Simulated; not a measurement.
# N on Pb(111): change of the work function

How does N on the hcp site change the work function of Pb(111) as the layer fills?

Program: an electronic-structure code. Level of theory: plane-wave DFT, PBE, built-in PAW. Results are calculated unless marked as measured.

### 1. The structure

The cell holds 4 atoms: 4 Pb. Cell: a = 3.500 Å, b = 3.500 Å, c = 26.574 Å, α = 90.0°, β = 90.0°, γ = 60.0°. Vacuum lies along c.

### 2. The clean slab

The bare slab comes first, as the zero from which every change is counted. The two lowest layers are held at bulk places and the upper ones relax. The dipole correction removes the false field that a one-sided slab makes across the periodic vacuum, so each face gets a flat vacuum level of its own.

File input.yaml:

```yaml
crystal:
  lattice:
    - [3.5001785669, 0.0, 0.0]
    - [1.7500892834, 3.0312435567, 0.0]
    - [0.0, 0.0, 26.5736514975]
  atoms:
    - { symbol: Pb, position: [0.0, 0.0, 0.3386813438] }
    - { symbol: Pb, position: [0.3333333333, 0.3333333333, 0.4462271146] }
    - { symbol: Pb, position: [0.6666666667, 0.6666666667, 0.5537728854] }
    - { symbol: Pb, position: [0.0, 0.0, 0.6613186562] }
kpoints:
  mp_grid: { grid: [10, 10, 1] }
hamiltonian:
  xc: pbe
scf:
  occupations: { method: fermi_dirac, width: 0.1 }
  convergence: { dr2_threshold: 1.0e-08 }
efield:
  axis: 3
  dipole_correction: true
  ramp_position: 0.97
  ramp_width: 0.06
relax:
  f_tol: 0.02
  max_steps: 60
  constraints: [{ sites: [0, 1] }]
output:
  write_potential: true
  write_density: true
  volumetric_format: npy
```

The run is started by

```sh
dft run input.yaml --threads 4 --pin off --max-ram 6144MiB --backend cpu --events-out ev --progress --plain --runs-dir out
```

Numbers of over 12 decimals in the logs are rounded to 6 here.

What it wrote:

```text
Engine: dft, aarch64-unknown-linux-gnu
Pseudopotentials: kind: paw
Pseudopotential: Pb, paw, valence charge 14, recommended cutoff 420 eV (normal), Pb.paw
Functional definition: PBE
  parameter kappa = 0.804
  parameter beta = 0.066725
  exchange = pbe_x(kappa = kappa, mu = beta*pi^2/3)
  correlation = pbe_c(beta = beta)
Crystal: 4 atoms, lattice volume = 281.944 Å³
Basis set: ecut = 420 eV, 5471 PW (Γ), exchange–correlation on 48×48×360 points (8 copies of the dense FFT grid, shifted against one another)
Bands: 34, of which v1, the nominal top of the filled ones, is band 28 counted from 1 (27 counted from 0)
Symmetry: 6 space group operations
k-points: 14 of 100 (time reversal used)
Non-local potential: Pb, projectors of the file, l = 0: 2, l = 1: 2, l = 2: 2, l = 3: 2
PAW form: soft (Blöchl's): semilocal exchange-correlation on the pseudo side does not see the compensation charge
PAW one-centre angular grid: Pb, 590 points (default); XC on 64 Gauss nodes
Initial density: superposition of atomic densities (neutral atoms: chi_scale 0, normalization atom), corrected by the library's trained network
Initial wavefunctions: pseudopotential atomic-orbital guess
Functional: x = pbe(κ = 0.804, μ = 0.219515), c = pbe(β = 0.066725)
SCF iter   1: F=—  HF=-47625.331061 eV  |F-HF|=—  |Δ(HF+E_count)|=         —  Δρ=8.70e-4  dr2=1.64e-2  ethr=1.77e-3  p=0.000 e·Å  D=7.27e-14 V/Å  ΔV_dip=-0.00 eV  dr2_dipole=1.42e-8  V_vac-E_F(+/−)=3.69/3.69 eV  ⟨swp⟩=8.6  Hψ=2271  notcnv=0
efield: sawtooth ramp at fractional position 0.9700 (set: `efield.ramp_position`, or a place that a band, a saddle search or an elastic batch's reference lends), width 0.0600; the density the first Hamiltonian is built on has a dipole p = 0.000 e·Å; the dipole correction subtracts the counter field D = 7.27e-14 V/Å, which shifts the + side's vacuum level by -0.00 eV against the − side's; the planar-averaged density in the ramp window peaks in size at 1.4e-5 e/Å³
preconditioner: auto → LDOS  [metal: Δε(μ)=0.119 eV  Ē_g=15.837 eV  σ=0.100 eV  W_gap=0.29  n_scr=22 (ndim 8)  ℏωp=16.5 eV  f_vac=0.523  D(μ)=2.04/eV (n_scr^D=8)  β→1.0]
SCF iter   2: F=—  HF=-47625.332288 eV  |F-HF|=—  |Δ(HF+E_count)|=   1.23e-3  Δρ=6.22e-4  dr2=3.26e-3  ethr=2.93e-5  p=0.000 e·Å  D=2.41e-5 V/Å  ΔV_dip=-0.00 eV  dr2_dipole=1.57e-8  V_vac-E_F(+/−)=3.71/3.71 eV  ⟨swp⟩=2.4  Hψ=1031  notcnv=0  defer=2
SCF iter   3: F=—  HF=-47625.331966 eV  |F-HF|=—  |Δ(HF+E_count)|=   3.21e-4  Δρ=3.15e-4  dr2=1.03e-3  ethr=5.82e-6  p=0.000 e·Å  D=4.06e-6 V/Å  ΔV_dip=-0.00 eV  dr2_dipole=1.67e-10  V_vac-E_F(+/−)=3.73/3.73 eV  ⟨swp⟩=2.0  Hψ=881  notcnv=0  defer=2
SCF iter   4: F=—  HF=-47625.331840 eV  |F-HF|=—  |Δ(HF+E_count)|=   1.26e-4  Δρ=9.47e-5  dr2=9.45e-5  ethr=1.84e-6  p=-0.000 e·Å  D=-1.26e-6 V/Å  ΔV_dip=0.00 eV  dr2_dipole=4.91e-11  V_vac-E_F(+/−)=3.73/3.73 eV  ⟨swp⟩=2.5  Hψ=868  notcnv=0  defer=2
SCF iter   5: F=—  HF=-47625.331819 eV  |F-HF|=—  |Δ(HF+E_count)|=   2.12e-5  Δρ=2.05e-5  dr2=3.50e-6  ethr=1.69e-7  p=-0.000 e·Å  D=-6.19e-7 V/Å  ΔV_dip=0.00 eV  dr2_dipole=5.05e-12  V_vac-E_F(+/−)=3.73/3.73 eV  ⟨swp⟩=2.6  Hψ=882  notcnv=0  defer=2
SCF iter   6: F=—  HF=-47625.331849 eV  |F-HF|=—  |Δ(HF+E_count)|=   3.04e-5  Δρ=3.00e-6  dr2=6.05e-8  ethr=6.25e-9  p=-0.000 e·Å  D=-2.71e-7 V/Å  ΔV_dip=0.00 eV  dr2_dipole=8.17e-13  V_vac-E_F(+/−)=3.73/3.73 eV  ⟨swp⟩=2.5  Hψ=900  notcnv=0  defer=2
SCF iter   7: F=-47625.331849 eV  HF=-47625.331849 eV  |F-HF|=3.26e-9  |Δ(HF+E_count)|=   1.62e-8  Δρ=1.16e-6  dr2=8.91e-9  ethr=1.79e-11  p=-0.000 e·Å  D=-1.55e-8 V/Å  ΔV_dip=0.00 eV  dr2_dipole=1.77e-13  V_vac-E_F(+/−)=3.73/3.73 eV  ⟨swp⟩=9.6  Hψ=3434  notcnv=0
SCF 1 converged in 7 iterations: F = -47625.331849 eV  dr2 = 8.91e-9
  greatest PAW one-centre occupation: 0.978 electrons in one spin orbital (limit 2), on the Pb atom at site 0 (counted from 0), in its partial waves of l = 2
relax step   1: F+E_penalty+E_count = -47625.33184911 eV  Δ(F+E_penalty+E_count) = +0.000e0 eV  max|allowed force component| = 2.121e-1 eV/Å  Δτ_max = 0.0000 Å  (7 SCF iters, accepted)
Initial density: handed on by an earlier stage of this run
Initial wavefunctions: those handed on with the density
iter 1 solved again at ethr=2.50e-5 eV; its pass at ethr=3.10e-3 eV (dr2=1.40e-2 eV) is discarded
SCF iter   1: F=—  HF=-47625.345136 eV  |F-HF|=—  |Δ(HF+E_count)|=         —  Δρ=1.02e-3  dr2=1.46e-2  ethr=2.50e-5  p=-0.000 e·Å  D=-1.55e-8 V/Å  ΔV_dip=0.00 eV  dr2_dipole=3.12e-3  V_vac-E_F(+/−)=3.74/3.74 eV  ⟨swp⟩=2.0  Hψ=1967  notcnv=0  defer=2
efield: sawtooth ramp at fractional position 0.9700 (set: `efield.ramp_position`, or a place that a band, a saddle search or an elastic batch's reference lends), width 0.0600; the density the first Hamiltonian is built on has a dipole p = -0.000 e·Å; the dipole correction subtracts the counter field D = -1.55e-8 V/Å, which shifts the + side's vacuum level by +0.00 eV against the − side's; the planar-averaged density in the ramp window peaks in size at 1.5e-7 e/Å³
preconditioner: auto → LDOS  [metal: Δε(μ)=0.103 eV  Ē_g=15.822 eV  σ=0.100 eV  W_gap=0.25  n_scr=22 (ndim 8)  ℏωp=16.5 eV  f_vac=0.520  D(μ)=2.01/eV (n_scr^D=8)  β→1.0]
SCF iter   2: F=—  HF=-47625.344267 eV  |F-HF|=—  |Δ(HF+E_count)|=   8.69e-4  Δρ=3.24e-4  dr2=6.60e-4  ethr=2.50e-5  p=-0.002 e·Å  D=-1.22e-3 V/Å  ΔV_dip=0.03 eV  dr2_dipole=3.41e-6  V_vac-E_F(+/−)=3.78/3.75 eV  ⟨swp⟩=1.7  Hψ=500  notcnv=0  defer=2
SCF iter   3: F=—  HF=-47625.344229 eV  |F-HF|=—  |Δ(HF+E_count)|=   3.83e-5  Δρ=2.00e-4  dr2=2.55e-4  ethr=1.18e-6  p=-0.000 e·Å  D=-1.01e-4 V/Å  ΔV_dip=0.00 eV  dr2_dipole=1.46e-7  V_vac-E_F(+/−)=3.74/3.74 eV  ⟨swp⟩=2.0  Hψ=884  notcnv=0  defer=2
SCF iter   4: F=—  HF=-47625.344189 eV  |F-HF|=—  |Δ(HF+E_count)|=   4.02e-5  Δρ=4.18e-5  dr2=9.74e-6  ethr=4.55e-7  p=-0.000 e·Å  D=-1.35e-4 V/Å  ΔV_dip=0.00 eV  dr2_dipole=3.47e-7  V_vac-E_F(+/−)=3.74/3.74 eV  ⟨swp⟩=2.9  Hψ=865  notcnv=0  defer=2
SCF iter   5: F=—  HF=-47625.344205 eV  |F-HF|=—  |Δ(HF+E_count)|=   1.68e-5  Δρ=1.18e-5  dr2=1.44e-6  ethr=1.74e-8  p=-0.000 e·Å  D=-1.40e-4 V/Å  ΔV_dip=0.00 eV  dr2_dipole=3.16e-7  V_vac-E_F(+/−)=3.74/3.74 eV  ⟨swp⟩=2.4  Hψ=876  notcnv=0  defer=2
SCF iter   6: F=—  HF=-47625.344206 eV  |F-HF|=—  |Δ(HF+E_count)|=   4.81e-8  Δρ=2.47e-6  dr2=2.53e-8  ethr=2.56e-9  p=-0.000 e·Å  D=-1.50e-4 V/Å  ΔV_dip=0.00 eV  dr2_dipole=4.85e-9  V_vac-E_F(+/−)=3.74/3.74 eV  ⟨swp⟩=2.8  Hψ=882  notcnv=0  defer=2
SCF iter   7: F=-47625.344206 eV  HF=-47625.344206 eV  |F-HF|=1.16e-9  |Δ(HF+E_count)|=   2.26e-8  Δρ=7.53e-7  dr2=1.86e-9  ethr=1.79e-11  p=-0.000 e·Å  D=-1.47e-4 V/Å  ΔV_dip=0.00 eV  dr2_dipole=4.69e-11  V_vac-E_F(+/−)=3.74/3.74 eV  ⟨swp⟩=9.2  Hψ=3224  notcnv=0
SCF 2 converged in 7 iterations: F = -47625.344206 eV  dr2 = 1.86e-9
relax step   2: F+E_penalty+E_count = -47625.34420552 eV  Δ(F+E_penalty+E_count) = -1.236e-2 eV  max|allowed force component| = 4.831e-2 eV/Å  Δτ_max = 0.1179 Å  (7 SCF iters, accepted)
SCF iter   1: F=—  HF=-47625.344907 eV  |F-HF|=—  |Δ(HF+E_count)|=         —  Δρ=2.70e-4  dr2=1.17e-3  ethr=1.70e-5  p=-0.000 e·Å  D=-1.47e-4 V/Å  ΔV_dip=0.00 eV  dr2_dipole=2.49e-4  V_vac-E_F(+/−)=3.75/3.74 eV  ⟨swp⟩=4.1  Hψ=1311  notcnv=0  defer=6
efield: sawtooth ramp at fractional position 0.9700 (set: `efield.ramp_position`, or a place that a band, a saddle search or an elastic batch's reference lends), width 0.0600; the density the first Hamiltonian is built on has a dipole p = -0.000 e·Å; the dipole correction subtracts the counter field D = -1.47e-4 V/Å, which shifts the + side's vacuum level by +0.00 eV against the − side's; the planar-averaged density in the ramp window peaks in size at 2.6e-7 e/Å³
preconditioner: auto → LDOS  [metal: Δε(μ)=0.098 eV  Ē_g=15.823 eV  σ=0.100 eV  W_gap=0.23  n_scr=22 (ndim 8)  ℏωp=16.5 eV  f_vac=0.520  D(μ)=2.02/eV (n_scr^D=8)  β→1.0]
SCF iter   2: F=—  HF=-47625.344829 eV  |F-HF|=—  |Δ(HF+E_count)|=   7.85e-5  Δρ=8.11e-5  dr2=6.01e-5  ethr=2.09e-6  p=-0.001 e·Å  D=-4.39e-4 V/Å  ΔV_dip=0.01 eV  dr2_dipole=4.55e-6  V_vac-E_F(+/−)=3.76/3.75 eV  ⟨swp⟩=1.1  Hψ=589  notcnv=0  defer=6
SCF iter   3: F=—  HF=-47625.344816 eV  |F-HF|=—  |Δ(HF+E_count)|=   1.24e-5  Δρ=5.07e-5  dr2=1.84e-5  ethr=1.07e-7  p=-0.000 e·Å  D=-2.84e-4 V/Å  ΔV_dip=0.01 eV  dr2_dipole=5.71e-7  V_vac-E_F(+/−)=3.75/3.74 eV  ⟨swp⟩=2.1  Hψ=867  notcnv=0  defer=6
SCF iter   4: F=—  HF=-47625.344814 eV  |F-HF|=—  |Δ(HF+E_count)|=   2.17e-6  Δρ=9.05e-6  dr2=4.56e-7  ethr=3.29e-8  p=-0.000 e·Å  D=-2.68e-4 V/Å  ΔV_dip=0.01 eV  dr2_dipole=4.53e-9  V_vac-E_F(+/−)=3.75/3.74 eV  ⟨swp⟩=2.9  Hψ=901  notcnv=0  defer=6
SCF iter   5: F=—  HF=-47625.344845 eV  |F-HF|=—  |Δ(HF+E_count)|=   3.13e-5  Δρ=2.91e-6  dr2=1.04e-7  ethr=8.13e-10  p=-0.000 e·Å  D=-2.61e-4 V/Å  ΔV_dip=0.01 eV  dr2_dipole=2.89e-9  V_vac-E_F(+/−)=3.75/3.74 eV  ⟨swp⟩=2.4  Hψ=844  notcnv=0  defer=6
SCF iter   6: F=-47625.344845 eV  HF=-47625.344845 eV  |F-HF|=4.98e-9  |Δ(HF+E_count)|=   1.07e-8  Δρ=7.91e-7  dr2=5.75e-9  ethr=1.79e-11  p=-0.000 e·Å  D=-2.62e-4 V/Å  ΔV_dip=0.01 eV  dr2_dipole=2.51e-9  V_vac-E_F(+/−)=3.75/3.74 eV  ⟨swp⟩=7.6  Hψ=3443  notcnv=0
SCF 3 converged in 6 iterations: F = -47625.344845 eV  dr2 = 5.75e-9
relax step   3: F+E_penalty+E_count = -47625.34484536 eV  Δ(F+E_penalty+E_count) = -6.398e-4 eV  max|allowed force component| = 2.338e-3 eV/Å  Δτ_max = 0.0337 Å  (6 SCF iters, accepted)
NSCF: frozen V_eff on 14 k-points
the band table was solved once a step of the walk had ended and its energy, with any forces and stress, was formed, with the checks that follow a solve (2392 applications of the Hamiltonian). They found nothing against the state; the energy, forces and stress were not computed again (output.eigenvalues in the input reference)
SCF converged after 6 iterations
Free energy (F): -47625.344845 eV
Harris-Foulkes:  -47625.344845 eV  (|F-HF|=4.98e-9)
Internal energy: -47625.277923 eV  (E = F + TS)
E sigma→0 (E₀):  -47625.311384 eV
Entropy (-TS):   -0.066922 eV (-16.731 meV/atom)
Fermi energy:    2.587129 eV
Dipole field:    D = -0.000205 V/Å  (p = -0.000320 e·Å, saw-weighted, corrected)
Work function:   Φ+ = 3.7480 eV   Φ− = 3.7425 eV
Levels:          The Fermi level and band energies are counted from a zero that moves with the ramp; work functions are not
--- Per-component energies (eV) ---
  E_band       = -612.771671
  E_kinetic    = 1153.761525
  E_local      = -42978.287190  (includes V_loc(G=0)·N_el)
  E_nonlocal   = 1398.045627
  E_hartree    = 20840.285057
  E_xc         = -881.871544
  E_vxc        = -528.228469  (∫ρ·V_xc dr)
  E_paw        = -41622.020396  (= ΣΔE_a)
  E_vpaw       = -1338.634688  (= ΣTr[D̂ρ^β])
  E_aug_tail   = 0.000190  (compensation charges beyond the density's cutoff)
  E_efield     = 0.000000  (sawtooth field / dipole correction)
  E_vefield    = 0.000748  (∫n·V_field dr)
  E_ewald      = 14464.808807
  E_smearing   = -0.066922  (= −TS)
  E_closure    = -0.000000  (closes the sum)
  Σ components = -47625.344845   (vs F -47625.344845, Δ=0.00e0)
--- Forces (eV/Å), atoms counted from 1 ---
  atom   1  Pb     0.00000000     0.00000000     0.05936288
  atom   2  Pb    -0.00000000    -0.00000000    -0.05972114
  atom   3  Pb     0.00000000     0.00000000    -0.00197813
  atom   4  Pb    -0.00000000    -0.00000000     0.00233791
  max |Σ_I F_I| component: 1.52e-6 eV/Å
--- Band table (eV; the first three rows and the last of 14) ---
  k-point 0: bands = [... 24 lower, -0.8127, 0.9855, 3.4973, 5.4484, 6.0932, 6.9429, 7.0331, 8.4707, ... 2 higher]
  k-point 1: bands = [... 24 lower, -0.6240, 1.1464, 3.6061, 5.5626, 6.2350, 6.7214, 6.9377, 7.1555, ... 2 higher]
  k-point 2: bands = [... 24 lower, -0.0786, 1.5782, 3.5012, 4.2729, 4.6354, 5.4527, 5.9466, 6.4260, ... 2 higher]
  k-point 13: bands = [... 24 lower, 0.2061, 0.2748, 0.7641, 1.1084, 1.1951, 1.8852, 2.5053, 2.8581, ... 2 higher]
--- Relaxed structure (3 steps of the walk, 3 accepted, 0 SCFs on fresh bases) ---
  F+E_penalty+E_count = -47625.34484536 eV   max|allowed force component| = 2.338e-3 eV/Å
  atoms:
    - { symbol: Pb, position: [0.0, 0.0, 0.3386813438] }
    - { symbol: Pb, position: [0.333333, 0.333333, 0.4462271146] }
    - { symbol: Pb, position: [0.666667, 0.666667, 0.559476] }
    - { symbol: Pb, position: [0, 0, 0.665402] }
```

The job ended after 25 s (4 threads of Arm Neoverse N1, shared host; peak memory 0.57 GiB; 59 s of CPU time).

Step by step:

```csv
step,energy less that of the first step (eV),largest force component (eV/Å)
1,0.0000,0.2121
2,-0.0124,0.0483
3,-0.0130,0.0023
```

The run keeps the 6 symmetry operations that it works with, so distortions that break them were not tested.

The atoms that moved most (Å):

```csv
atom,dx,dy,dz,length
Pb3,0.000,0.000,0.152,0.152
Pb4,0.000,0.000,0.109,0.109
```

This step gave:

```
energy at zero smearing   : -47625.3114 eV
work function, upper face : 3.748 eV
dipole along the normal   : -3.20e-4 e·Å
```

Running mean over 2.858 Å of the planar mean; the ramp of the sawtooth is left out. Table of electron's electrostatic potential energy less the Fermi level by z:

z (Å), electron's electrostatic potential energy less the Fermi level (eV) and a bar from the least value:
```
      3.5       3.74 ##############################
      4.0       3.74 ##############################
      4.5       3.74 ##############################
      5.0       3.73 ##############################
      5.5       3.70 ##############################
      6.0       3.59 #############################
      6.5       3.24 ############################
      7.0       1.92 ########################
      7.5      -0.57 ################
      8.0      -3.19 ########
      8.5      -4.90 ###
      9.0      -5.37 #
      9.5      -5.45 #
     10.0      -5.47 #
     10.5      -5.49 #
     11.0      -5.49 #
     11.5      -5.48 #
     12.0      -5.42 #
     12.5      -5.17 ##
     13.0      -4.76 ###
     13.5      -4.71 ###
     14.0      -4.95 ##
     14.5      -5.36 #
     15.0      -5.49 #
     15.5      -5.61 
     16.0      -5.71 
     16.5      -5.71 
     17.0      -5.60 
     17.5      -5.45 #
     18.0      -5.16 ##
     18.5      -3.98 #####
     19.0      -1.54 #############
     19.5       1.10 ######################
     20.0       2.93 ###########################
     20.5       3.51 #############################
     21.0       3.68 ##############################
     21.5       3.73 ##############################
     22.0       3.74 ##############################
     22.5       3.75 ##############################
     23.0       3.75 ##############################
```

The relaxation took 3 steps and lowered the energy by 0.013 eV; the largest force on the free atoms ends at 0.0023 eV/Å.

The work function of the upper face is 3.75 eV.

(Part 1 of 5 ends here.)

[Logs are printed without paths, hosts, clocks, repeated set-up lines and the standing remarks that a program may print on its own settings, such as how far it seeks lower states.]

[Hosts, paths, dates, database ids (printed as entryN), source tags and the programs' standing remarks are cut or masked in the printed files.]

[Maps of the electrostatic potential energy from the program leave out the sawtooth potential of an applied field or a dipole correction, so their vacuum need not be flat; planar profiles and work functions include it.]
